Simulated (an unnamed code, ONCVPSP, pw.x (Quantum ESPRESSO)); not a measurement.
## From atom to crystal: ONCV potential for Mn

```json
{
 "Element": "manganese",
 "Generator": "ONCVPSP 4.0.1",
 "Type": "optimised norm-conserving Vanderbilt (ONCV)",
 "Functional": "PBEsol",
 "Relativity": "scalar-relativistic",
 "Frozen core": "[Ar]",
 "Valence charge": "7",
 "Reference configuration": "3d5 4s2",
 "Partial waves": "4s: rc 2.30 bohr, ncon 4, nbas 9, qcut 2.9 1/bohr, 2 projectors, debl 3.6 Ha; p scattering state at 0.34 Ha: rc 2.20 bohr, ncon 3, nbas 7, qcut 3.4 1/bohr, 2 projectors, debl 2.1 Ha; 3d: rc 1.90 bohr, ncon 4, nbas 9, qcut 8.8 1/bohr, 2 projectors, debl 3 Ha",
 "Local potential": "polynomial inside 1.25 bohr (lpopt 5, dvloc0 -1 Ha)",
 "Core correction": "none"
}
```

Atomic tests: cutoffs needed: 29 Ha and 33 Ha (the cutoffs (Ha) at which the residual kinetic energy of the hardest occupied pseudo-wave falls to 1 and 0.1 mHa per electron); ghost test: no bound ghost flagged; GHOST(+) flagged for s at 21.8 eV, p at 82.3 eV; configuration tests: 1 of 4 tests not solved or not reliable.

Crystal test: bcc Mn in pw.x 7.5, no spin, 17³ k-points, Fermi–Dirac smearing 0.01 Ry, cutoffs 80/320 Ry. The reference is all-electron LAPW (unnamed code) with the same functional, mesh and smearing; V0 and B0 come from Birch–Murnaghan fits to the pressures at five volumes. Errors are pseudo minus all-electron; Δ is the rms difference of the E(V) curves that follow from these fits, minima aligned, over ±6 % about the mean V0. Mesh and smearing are coarse, so the numbers serve the comparison and aren't converged zero-temperature values; the lattice is a test structure that the element need not adopt. Spin polarisation and strong correlation are left out, which matters for this element.

```json
{"V (Å³/atom)": "9.888", "P all-electron (GPa)": "18.00", "P pseudo (GPa)": "14.31"}
{"V (Å³/atom)": "10.148", "P all-electron (GPa)": "8.65", "P pseudo (GPa)": "5.64"}
{"V (Å³/atom)": "10.408", "P all-electron (GPa)": "0.50", "P pseudo (GPa)": "-1.97"}
{"V (Å³/atom)": "10.668", "P all-electron (GPa)": "-6.62", "P pseudo (GPa)": "-8.63"}
{"V (Å³/atom)": "10.928", "P all-electron (GPa)": "-12.82", "P pseudo (GPa)": "-14.48"}
```

All-electron: a0 = 2.752 Å (V0 = 10.43 Å³/atom), B0 = 302.1 GPa.

Pseudopotential: mean pressure error (GPa): -2.57; a0 (Å): 2.745; a0 error (%): -0.28; B0 error (%): -3.1; Δ (meV/atom): 5.9. The generator flags a localised state at positive energy (s at 22 eV). Atomic configuration tests: 1 of 4 tests not solved or not reliable.

At the middle volume, how do free energy and pressure move when the wave cutoff is lowered (ecutrho kept at four times it)?

```
cutoff (Ry)  shift of F (meV/atom)  shift of P (GPa)
         36                +8712.9           -461.97
         48                +1139.1           -117.88
         64                  +16.4             -3.61
```

The 8 pw.x runs together took about 94 s on one core of a shared server CPU.
